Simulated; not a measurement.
**Understanding fluorite-structured EuCl2 from first principles**

The computed numbers are results of PBE+U (U_eff = 6 eV on Eu 4f), scalar-relativistic (collinear spin) in a plane-wave PAW code at 420 eV, Γ-centred 6×6×6 mesh, 0.05 eV Gaussian smearing; PAW files: the program's generated set soft_2.

This is a trial structure made by placing the elements on a prototype's sites, so it needn't be the stable form.

The relaxed structure (symmetry read at 0.01 Å). Symmetry: Fm-3m, No. 225, cubic system. The conventional cell has a = 7.021 Å, b = 7.021 Å, c = 7.021 Å, α = 90.00°, β = 90.00°, γ = 90.00°. Around Eu (site symmetry m-3m) lie 8 Cl at 3.04 Å. Cl (site symmetry -43m) has 4 Eu at 3.04 Å as nearest neighbours. (Neighbours are counted to 15 % beyond the shortest distance.)

Question: Should it be a metal or an insulator?

Answer: Formal charges Eu²⁺, Cl⁻ leave Eu²⁺ with an open 4f⁷ shell. A part-filled shell gives a gap only if something splits it: here on each such atom exchange fills one spin channel and leaves the other empty, so the half-filled shell acts almost as a closed one, and the gap is 3.84 eV.

Question: What kind of gap is it?

Answer: It is indirect by only 0.02 eV, as good as direct: 3.84 eV. Within 0.6 eV of the edges the projected states are 96 % Eu 4f at the top of the valence band and 76 % Eu 5d at the bottom of the conduction band. The gap runs from the occupied 4f levels to the empty 5d band of the same element, so it moves with the U that sets the depth of the f levels.

Question: What moment should the f shell carry?

Answer: Hund's first rule gives Eu²⁺ with 7 f electrons 7 unpaired spins, a spin moment of 7 μB; the run has 6.90 μB on Eu (atomic spheres) and 7.01 f electrons on orthogonalised orbitals. The moment is close to the ion's, so in this run the shell is localised and nearly fully polarised.

Question: What fixes the bond lengths?

Answer: Shannon's ionic radii give a check on the bond lengths: Eu²⁺ with 8 neighbours 1.25 Å + Cl⁻ 1.81 Å (six-fold value) = 3.06 Å against a computed mean of 3.04 Å. Sums and bonds agree within 3 %, so ion sizes set the bond lengths.

Question: How ionic is it?

Answer: Bader charges against formal ones: Eu +1.58 (+2), Cl −0.79 (−1). The cations give up 79 % of the formal charge; Bader charges stay under formal ones because the anions' density reaches into the cations' basins.

Question: How stiff is it, in energy terms?

Answer: B0·V0 = 34.7 GPa × 28.85 Å³ = 6.25 eV/atom sets the scale: near the minimum ΔE ≈ ½ B0 V0 x², with x = V/V0 − 1, and a pressure of 0.3 GPa squeezes the volume by about 1 %. At the ends of the curve: x = −5.5 % predicts 9.5 meV/atom and the run gives 10.5; x = +10.0 % predicts 31.2 meV/atom and the run gives 26.2. The curve is steeper than the parabola on the compressed side and flatter on the expanded side: the bulk modulus rises with pressure.

Question: Which Debye temperature follows from the elastic moduli?

Answer: K = 35 GPa and G = 13.4 GPa (Hill). With a density of 4.277 g/cm³ (mean mass 74.3 u, 28.84 Å³/atom), K = 34.7 and G = 13.37 GPa from the unrounded constants, v_l = √((K + 4G/3)/ρ) = 3500 m/s and v_t = √(G/ρ) = 1770 m/s. The mean [(1/v_l³ + 2/v_t³)/3]^(−1/3) is 1980 m/s, and θ_D = (ħ/k_B)(6π²/V)^(1/3) v_m ≈ 190 K, with V the volume an atom.

All results together:

| Item | Value |
| --- | --- |
| Volume | 28.84 Å³/atom |
| Band gap | 3.84 eV |
| Smallest direct gap | 3.86 eV (over both spins) |
| Magnetic state | ferromagnetic |
| Site spin moments | Eu 6.90 μB |
| Spin moment of the cell | 7.00 μB |
| Bader charges | Eu 1.58; Cl -0.79 e |
| f electrons (orthogonalised atomic orbitals) | Eu 7.01 |
| Bulk modulus (Birch–Murnaghan) | 35 GPa |
| Pressure derivative B0′ | 4.5 |
| Shear modulus (Hill) | 13.4 GPa |
| Young's modulus | 36 GPa |
| Poisson's ratio | 0.33 |
| Elastically stable | yes |

Spin–orbit coupling, which matters for such heavy elements, is left out. The run wasn't fully tested for a lower electronic state. Site moments are of spin, integrated over atomic spheres.

Timing: 9 of the runs behind this (inputs of 3 atoms) took 4.7 to 43 s of wall time each (median 5.5 s), on 2 threads of Intel Xeon Platinum 8259CL (Skylake/Cascade Lake). Of these: PBE+U single point (7 runs), 4.7 to 6.1 s each; PBE+U elastic-constant run, 43 s. Launch command: `dft run input.yaml --threads 2 --pin off --max-ram 2662MiB --backend cpu --events-out ev --progress --plain --runs-dir out`. This isn't a like-for-like benchmark. The hosts were shared, and the program was a development build.
